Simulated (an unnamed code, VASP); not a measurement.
## CaF2: VASP beside the unnamed code

```
Ca F
1.0
     4.03991    0.00000    0.00000
    -2.01996    3.49867    0.00000
     0.00000    0.00000    2.99416
Ca F
1 2
Direct
  0.00000 0.00000 0.00000
  0.33333 0.66667 0.50000
  0.66667 0.33333 0.50000
```

Change from the starting cell: species swapped into the YHg2 type (P6/mmm, No. 191).

Alike in both runs: task single point; functional PBE; k mesh 6 × 6 × 6; occupations gaussian, width 0.1 eV; no spin polarisation.

|  | VASP | unnamed code |
| --- | --- | --- |
| version | VASP 6.6.1 | unnamed code |
| potentials or method | VASP PAW PBE potentials, release 64 (Ca_sv, F) | scalar-relativistic, plane waves, PAW |
| plane-wave cutoff (eV) | 520 | 420 |
| valence electrons in the cell | 24 | 24 |

VASP gave:

```
gap on the k mesh at the Fermi level (eV)       : 2.90
least direct gap on the mesh (eV)               : 3.49
pressure (GPa)                                  : -6.8
largest component of the traceless stress (GPa) : 6.40
```

Question: Estimate the unnamed code's values.

Answer: gap on the k mesh at the Fermi level (eV): 2.91; least direct gap on the mesh (eV): 3.49; pressure (GPa): -6.7; largest component of the traceless stress (GPa): 6.39.

A k mesh can miss the band edges.

How long it took:

- unnamed code: 1.1 s of wall time on 1 thread of an Arm Neoverse V2, started by `dft run input.yaml --threads 1 --pin off --max-ram 2048MiB --backend cpu --events-out ev --progress --plain --runs-dir out`.

Each time is that of a single run on a host shared with other jobs, which can slow it. A run may also have computed things that aren't shown. The unnamed code was a development build. These times show the scale of the cost.
